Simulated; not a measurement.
Steps from a short run of molecular dynamics on a 2×2×2 supercell (24 atoms) of PtS2 (fluorite), relaxed with r2SCAN; forces from PBEsol in a plane-wave code, 2×2×2 mesh, Fermi-Dirac smearing of 0.026 eV, a Langevin thermostat at fixed volume, set at 300 K. Spin polarisation is off, nuclei are classical, and the run is far too short for thermal averages. The structure comes from a prototype and may be hypothetical.

Cell vectors in Å:
```
0.0000 5.9516 5.9516
5.9516 0.0000 5.9516
5.9516 5.9516 0.0000
```

Problem. At 3 fs the positions in Å are
```
Pt   0.003   0.003   0.001
S    1.493   1.497   1.479
S    4.477   4.472   4.463
Pt   2.976   2.968   0.000
S    4.440   4.472   1.499
S    7.454   7.432   4.462
Pt   2.974   0.002   2.980
S    4.474   1.478   4.452
S    7.433   4.452   7.455
Pt   5.952   2.973   2.972
S    7.430   4.480   4.465
S   10.406   7.442   7.437
Pt  -0.003   2.978   2.980
S    1.488   4.455   4.463
S    4.475   7.440   7.440
Pt   2.978   5.951   2.974
S    4.473   7.441   4.466
S    7.434  10.416   7.435
Pt   2.973   2.973   5.947
S    4.462   4.476   7.435
S    7.432   7.435  10.411
Pt   5.955   5.955   5.953
S    7.438   7.430   7.449
S   10.419  10.418  10.415
```
What are the forces, and how far does the free energy (smearing included) lie above that of step 0, with the atoms on their sites?

Solution. 0.2 meV an atom; forces in eV/Å:
```
Pt  -0.011  -0.001  -0.026
S   -0.012  -0.046  -0.011
S   -0.066  -0.053   0.015
Pt  -0.004   0.028   0.040
S    0.047  -0.028  -0.055
S    0.017   0.042   0.026
Pt   0.030  -0.002   0.000
S   -0.022   0.057   0.050
S   -0.019  -0.001  -0.050
Pt  -0.019   0.003   0.020
S    0.069  -0.086   0.012
S    0.030   0.045  -0.023
Pt   0.020   0.044  -0.021
S    0.031  -0.025   0.058
S   -0.033   0.057  -0.041
Pt  -0.008  -0.029  -0.023
S   -0.017   0.058  -0.013
S   -0.040  -0.019   0.007
Pt   0.016   0.025   0.007
S   -0.060  -0.050   0.013
S    0.092   0.033   0.036
Pt  -0.022  -0.036   0.004
S    0.012   0.040  -0.058
S   -0.033  -0.054   0.033
```

Problem. At 12 fs the positions in Å are
```
Pt   0.009   0.014   0.000
S    1.500   1.526   1.454
S    4.508   4.500   4.477
Pt   2.973   2.947   0.003
S    4.363   4.498   1.536
S    7.505   7.415   4.442
Pt   2.969   0.011   2.994
S    4.510   1.446   4.417
S    7.420   4.420   7.513
Pt   5.962   2.966   2.959
S    7.401   4.524   4.463
S   10.375   7.451   7.429
Pt  -0.015   2.985   2.996
S    1.479   4.430   4.467
S    4.500   7.438   7.438
Pt   2.987   5.948   2.970
S    4.504   7.448   4.460
S    7.415  10.419   7.429
Pt   2.963   2.967   5.933
S    4.460   4.526   7.426
S    7.426   7.416  10.396
Pt   5.969   5.958   5.958
S    7.418   7.414   7.483
S   10.420  10.429  10.402
```
What are the forces, and how far does the free energy (smearing included) lie above that of step 0, with the atoms on their sites?

Solution. 4.2 meV an atom; forces in eV/Å:
```
Pt  -0.040  -0.001  -0.090
S   -0.053  -0.201  -0.065
S   -0.223  -0.237   0.032
Pt   0.019   0.096   0.128
S    0.252  -0.191  -0.291
S    0.041   0.174   0.205
Pt   0.143  -0.032  -0.044
S   -0.027   0.240   0.217
S   -0.076   0.031  -0.261
Pt  -0.057   0.028   0.055
S    0.223  -0.360   0.104
S    0.114   0.192  -0.138
Pt   0.045   0.157  -0.070
S    0.115  -0.114   0.262
S   -0.138   0.282  -0.196
Pt  -0.119  -0.034  -0.031
S   -0.024   0.182  -0.025
S   -0.167  -0.057   0.027
Pt   0.054   0.127   0.018
S   -0.234  -0.241   0.020
S    0.337   0.164   0.180
Pt  -0.160  -0.090   0.042
S    0.079   0.093  -0.302
S   -0.107  -0.208   0.223
```

Problem. At 15 fs the positions in Å are
```
Pt   0.011   0.018  -0.002
S    1.501   1.540   1.443
S    4.519   4.515   4.487
Pt   2.973   2.939   0.004
S    4.340   4.505   1.543
S    7.521   7.410   4.431
Pt   2.967   0.015   2.999
S    4.520   1.437   4.409
S    7.414   4.410   7.536
Pt   5.965   2.963   2.955
S    7.390   4.537   4.462
S   10.365   7.453   7.426
Pt  -0.018   2.986   3.000
S    1.476   4.424   4.470
S    4.511   7.439   7.432
Pt   2.989   5.947   2.968
S    4.514   7.451   4.458
S    7.412  10.422   7.428
Pt   2.959   2.964   5.927
S    4.462   4.544   7.424
S    7.426   7.411  10.392
Pt   5.974   5.958   5.960
S    7.407   7.411   7.492
S   10.419  10.431  10.397
```
What are the forces, and how far does the free energy (smearing included) lie above that of step 0, with the atoms on their sites?

Solution. 6.6 meV an atom; forces in eV/Å:
```
Pt  -0.047  -0.011  -0.095
S   -0.065  -0.264  -0.068
S   -0.285  -0.317  -0.002
Pt   0.048   0.128   0.130
S    0.329  -0.256  -0.346
S    0.047   0.228   0.272
Pt   0.189  -0.070  -0.074
S   -0.026   0.295   0.243
S   -0.071   0.055  -0.321
Pt  -0.050   0.050   0.055
S    0.269  -0.443   0.127
S    0.129   0.231  -0.168
Pt   0.033   0.188  -0.075
S    0.149  -0.147   0.321
S   -0.190   0.355  -0.212
Pt  -0.169  -0.008  -0.016
S   -0.029   0.210  -0.051
S   -0.205  -0.065   0.041
Pt   0.071   0.173   0.023
S   -0.290  -0.302   0.033
S    0.390   0.203   0.207
Pt  -0.220  -0.090   0.064
S    0.126   0.094  -0.368
S   -0.129  -0.237   0.279
```

Problem. At 21 fs the positions in Å are
```
Pt   0.014   0.024  -0.006
S    1.507   1.563   1.418
S    4.541   4.548   4.502
Pt   2.973   2.924   0.005
S    4.295   4.511   1.550
S    7.546   7.402   4.410
Pt   2.962   0.024   3.008
S    4.545   1.418   4.396
S    7.405   4.392   7.575
Pt   5.967   2.958   2.946
S    7.372   4.558   4.465
S   10.348   7.460   7.410
Pt  -0.026   2.989   3.006
S    1.469   4.418   4.480
S    4.540   7.451   7.421
Pt   2.992   5.945   2.963
S    4.527   7.455   4.454
S    7.404  10.422   7.428
Pt   2.950   2.957   5.913
S    4.462   4.572   7.419
S    7.428   7.404  10.385
Pt   5.987   5.955   5.964
S    7.384   7.401   7.504
S   10.416  10.429  10.389
```
What are the forces, and how far does the free energy (smearing included) lie above that of step 0, with the atoms on their sites?

Solution. 11.9 meV an atom; forces in eV/Å:
```
Pt  -0.041  -0.045  -0.105
S   -0.108  -0.400  -0.016
S   -0.401  -0.471  -0.085
Pt   0.113   0.204   0.084
S    0.477  -0.349  -0.418
S    0.043   0.346   0.367
Pt   0.297  -0.183  -0.139
S   -0.067   0.383   0.253
S   -0.071   0.101  -0.386
Pt  -0.024   0.094   0.046
S    0.351  -0.568   0.139
S    0.161   0.269  -0.177
Pt   0.002   0.229  -0.064
S    0.203  -0.227   0.397
S   -0.301   0.447  -0.237
Pt  -0.268   0.065   0.039
S   -0.023   0.257  -0.139
S   -0.265  -0.037   0.083
Pt   0.099   0.263   0.044
S   -0.382  -0.381   0.073
S    0.473   0.269   0.238
Pt  -0.328  -0.065   0.118
S    0.235   0.060  -0.450
S   -0.178  -0.262   0.336
```

The PBEsol dynamics run behind this (24 atoms in its input) took 2.1 min on 4 threads of Arm Neoverse V2, with a peak memory of 1.9 GiB. Command: `dft run input.yaml --threads 4 --pin off --max-ram 3686MiB --backend cpu --events-out ev --progress --plain --runs-dir out`. The host was shared, and the program was a development build.
